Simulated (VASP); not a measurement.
# BN: core levels, initial state

BN, F-43m (no. 216), 2 atoms in the cell. PBE, core levels, initial state; PAW potentials N, B (PBE set).

## Input

INCAR:
```
  GGA = PE
  PREC = Accurate
  ENCUT = 600
  EDIFF = 1E-7
  LREAL = False
  LASPH = True
  ALGO = Normal
  NELM = 120
  LWAVE = False
  LCHARG = False
  ISMEAR = 0
  SIGMA = 0.02
  KPAR = 2
  ICORELEVEL = 1
```

KPOINTS:
```
k-points
0
Gamma
  7 7 7
```

POSCAR:
```
BN
1.0
    0.0000000000      1.8130010000      1.8130010000
    1.8130010000      0.0000000000      1.8130010000
    1.8130010000      1.8130010000      0.0000000000
N B
1 1
Direct
    0.2500000000      0.2500000000      0.2500000000
    0.0000000000      0.0000000000      0.0000000000
```

Commands:
```
cat potpaw_PBE.64/N/POTCAR potpaw_PBE.64/B/POTCAR > POTCAR
mpirun -np 2 vasp_std > vasp.out
```

## Result

Core levels:

| Atoms | Below the reference (eV) | Shift (eV) |
|---|---|---|
| N1 | 375.27 | 0.00 |
| B1 | 172.71 | 0.00 |

Levels are counted from the valence top; shells: N 1s, B 1s.

Limits: Levels are depths of N 1s, B 1s below the valence top.

VASP 6.6.1 took 1.3 s on 2 cores (Intel Xeon 6975P-C (Granite Rapids)), a shared host.
